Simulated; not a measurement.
# CaRh2P2 (I4/mmm): equation of state

Method: DFT PBE, scalar-relativistic, plane waves, PAW.

### 1 The structure to begin with

The structure is tetragonal, space group I4/mmm (No. 139). The conventional cell has a = 4.041 Å, b = 4.041 Å, c = 9.722 Å, α = 90.00°, β = 90.00°, γ = 90.00°. Ca (site symmetry 4/mmm) has 8 P at 3.07 Å and 8 Rh at 3.16 Å as nearest neighbours. Around P (site symmetry 4mm) lie 1 P at 2.26 Å and 4 Rh at 2.40 Å and 4 Ca at 3.07 Å. Rh (site symmetry -4m2) is surrounded by 4 P at 2.40 Å.

As a file:

```cif
data_structure
_symmetry_space_group_name_H-M 'P 1'
_symmetry_Int_Tables_number 1
_cell_length_a 5.6387
_cell_length_b 5.6387
_cell_length_c 5.6387
_cell_angle_alpha 138.005
_cell_angle_beta 138.005
_cell_angle_gamma 60.895
_cell_volume 79.38
loop_
_atom_site_label
_atom_site_type_symbol
_atom_site_fract_x
_atom_site_fract_y
_atom_site_fract_z
_atom_site_occupancy
Ca1 Ca 0.00000 0.00000 0.00000 1
P1 P 0.61638 0.61638 0.00000 1
P2 P 0.38362 0.38362 0.00000 1
Rh1 Rh 0.75000 0.25000 0.50000 1
Rh2 Rh 0.25000 0.75000 0.50000 1
```

This cell comes from an earlier session at PBE: 15.876 Å³/atom at 0.00 GPa, on a 14×14×14 mesh.

Volume factors to run: 0.980, 1.020, 0.960, 1.040.

### 2 Scaling the volume by 0.980

input.yaml reads:

```yaml
crystal:
  lattice:
    - [-2.0069310117, 2.0069310117, 4.8284595413]
    - [2.0069310117, -2.0069310117, 4.8284595413]
    - [2.0069310117, 2.0069310117, -4.8284595413]
  atoms:
    - { symbol: Ca, position: [0.0, 0.0, 0.0] }
    - { symbol: P, position: [0.6163751185, 0.6163751185, 0.0] }
    - { symbol: P, position: [0.3836248815, 0.3836248815, 0.0] }
    - { symbol: Rh, position: [0.75, 0.25, 0.5] }
    - { symbol: Rh, position: [0.25, 0.75, 0.5] }
basis:
  ecutwfc: 420
  ecutrho_ratio: 4
kpoints:
  mp_grid: { grid: [14, 14, 14] }
hamiltonian:
  xc: pbe
scf:
  occupations: { method: gaussian, width: 0.05 }
output:
  forces: true
  stress: true
  eigenvalues: true
relax:
  f_tol: 0.01
  max_steps: 40
  cell: { stress_tol: 0.1, fix: [volume] }
```

On the command line:

```bash
> dft run input.yaml --threads 2 --pin off --max-ram 5120MiB --backend cpu --events-out ev --progress --plain --runs-dir out
```

Q: Estimate wall time and peak memory on 2 threads of Arm Neoverse V2, shared host.

About 69 s, with a peak of 0.74 GiB.
